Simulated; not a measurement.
input.yaml

```yaml
crystal:
  lattice:
    - [-3.7106630659, 3.7106779635, 1.542661708]
    - [3.7106779635, -3.7106630659, 1.542661708]
    - [2.0397283435, 2.0397283435, -1.542634423]
  atoms:
    - { symbol: Sc, position: [5.6904e-06, 0.9999943096, 1.0] }
    - { symbol: Sc, position: [0.7499943096, 0.2500056904, 0.5] }
hamiltonian:
  xc: lda
  pseudopotentials:
    kind: paw
    paw:
      Sc: "pseudopotentials/Sc.paw"
basis:
  ecutwfc: 420
  fft_grid_basis: typed
kpoints:
  mp_grid: { grid: [14, 14, 12], shift: [0, 0, 0] }
magnetization:
  spin_polarized: false
scf:
  occupations: { method: fermi_dirac, width: 0.1 }
  lower_state_search: "off"
output:
  stress: true
```

Output

```
Warning: 4 symmetry operations that the atoms keep within the bar at which the run's group was sought (crystal.symmetry.tolerance 1.0e-5, or twice it) were not taken beside the 4 unitary ones that the detection took (of a slab, those that keep its plane). If the more symmetric cell is meant, write the vectors of crystal.lattice to more decimals, or, with the positions in fractional coordinates, give it by lengths and angles (which lays the cell in the standard orientation, to which the deck's other Cartesian keys then refer), with the lengths that are meant to be equal typed equal, the angles likewise, and each angle that the symmetry fixes typed at its exact value (of a frozen-density pass: in the run whose state it reads). The detection then takes those 4 too, where the atoms keep them as a group. The lattice (crystal.lattice as typed, or as saved on a frozen-density pass laid at its state's geometry) misses each of them by more than the tolerance, the farthest off changing a squared length by the fraction 3.3e-5. The run does not impose them: its cell is that one, or, where this deck is also told that its lattice was moved onto its group, that cell laid onto the operations that were taken. If the cell is strained on purpose, what lies past the tolerance is rightly left out.
Warning: the record states the generating functional pbe (its physics header spells it `PBE`), which answers neither for hamiltonian.xc's functional nor for the lda family's — results may be inconsistent (PPs are generated against a specific XC)
Engine: dft, aarch64-unknown-linux-gnu
Pseudopotentials: kind: paw
Pseudopotential: Sc, paw, valence charge 11, recommended cutoff 420 eV (normal) 
Functional definition: SPW92
  exchange = slater_x
  correlation = pw_c
Crystal: 2 atoms, lattice volume = 46.704 Å³
Basis set: ecut = 420 eV, 913 PW (Γ)
Bands: 15, of which v1, the nominal top of the filled ones, is band 11 counted from 1 (10 counted from 0)
Symmetry: 4 space group operations
Space group: C2/c (ITA 15), of the structure as read, at distance tolerance 3.6e-5 Å
k-points: 639 of 2352
Non-local potential: Sc, projectors of the file, l = 0: 3, l = 1: 2, l = 2: 3, l = 3: 1
PAW form: soft (Blöchl's): semilocal exchange-correlation on the pseudo side does not see the compensation charge
PAW frozen core: Sc, regenerated for the run's functional, and the local potential with it (the file was generated under x = pbe(κ = 0.804, μ = 0.2195149727645171), c = pbe(β = 0.06672455060314922))
PAW one-centre angular grid: Sc, 590 points (default); XC on 64 Gauss nodes
Initial density: superposition of atomic densities (neutral atoms: chi_scale 0, normalization atom), corrected by the library's trained network
Initial wavefunctions: pseudopotential atomic-orbital guess
Functional: x = slater, c = lda
SCF iter   1: F=—  HF=-4177.862578 eV  |F-HF|=—  |Δ(HF+E_count)|=         —  Δρ=4.50e-3  dr2=4.86e-3  ethr=1.77e-3  ⟨swp⟩=3.1  Hψ=41108  notcnv=0
SCF iter   2: F=—  HF=-4177.862154 eV  |F-HF|=—  |Δ(HF+E_count)|=   4.24e-4  Δρ=2.65e-3  dr2=2.00e-3  ethr=2.21e-5  ⟨swp⟩=1.0  Hψ=14697  notcnv=0
SCF iter   3: F=—  HF=-4177.862236 eV  |F-HF|=—  |Δ(HF+E_count)|=   8.21e-5  Δρ=4.10e-4  dr2=8.42e-5  ethr=9.10e-6  ⟨swp⟩=1.0  Hψ=9585  notcnv=0
SCF iter   4: F=—  HF=-4177.862223 eV  |F-HF|=—  |Δ(HF+E_count)|=   1.29e-5  Δρ=7.77e-5  dr2=1.37e-6  ethr=3.83e-7  ⟨swp⟩=1.8  Hψ=10650  notcnv=0
iter 5 did not close the SCF: its close was put off for the readings that it lacked (scf_convergence_deferred on its scf_iter line)
SCF iter   5: F=-4177.862223 eV  HF=-4177.862223 eV  |F-HF|=2.61e-9  |Δ(HF+E_count)|=   1.81e-7  Δρ=1.03e-5  dr2=3.98e-8  ethr=6.22e-9  ⟨swp⟩=2.0  Hψ=11488  notcnv=0
SCF iter   6: F=-4177.862223 eV  HF=-4177.862223 eV  |F-HF|=3.39e-10  |Δ(HF+E_count)|=   1.84e-9  Δρ=2.96e-6  dr2=3.92e-9  ethr=1.81e-10  ⟨swp⟩=1.0  Hψ=29247  notcnv=0
SCF 1 converged in 6 iterations: F = -4177.862223 eV  dr2 = 3.92e-9
SCF converged after 6 iterations
Free energy (F): -4177.862223 eV
Harris-Foulkes:  -4177.862223 eV  (|F-HF|=3.39e-10)
Internal energy: -4177.731710 eV  (E = F + TS)
E sigma→0 (E₀):  -4177.796967 eV
Entropy (-TS):   -0.130513 eV (-65.257 meV/atom)
Fermi energy:    9.686810 eV
--- Per-component energies (eV) ---
  E_band       = -322.879772
  E_kinetic    = 521.762268
  E_local      = -1652.192226  (includes V_loc(G=0)·N_el)
  E_nonlocal   = 174.888615
  E_hartree    = 562.087529
  E_xc         = -205.866852
  E_vxc        = -256.616979  (∫ρ·V_xc dr)
  E_paw        = -1820.381194  (= ΣΔE_a)
  E_vpaw       = -234.897063  (= ΣTr[D̂ρ^β])
  E_aug_tail   = 0.000020  (compensation charges beyond the density's cutoff)
  E_ewald      = -1758.639715
  E_core_change = 0.609846  (= ΣΔE_core)
  E_smearing   = -0.130513  (= −TS)
  E_closure    = -0.000000  (closes the sum)
  Σ components = -4177.862223   (vs F -4177.862223, Δ=0.00e0)
--- Stress (GPa, compression-positive) ---
       -2.097810      -0.108841       0.001547
       -0.108841      -2.097810       0.001547
        0.001547       0.001547      -2.048615
  P = ⅓ Tr σ = -2.0814 GPa (-20.814 kbar)
```

Cost: the run behind this (2 atoms in its input) needed 11 s of wall time on 2 threads (processor not recorded). The program was a development build.
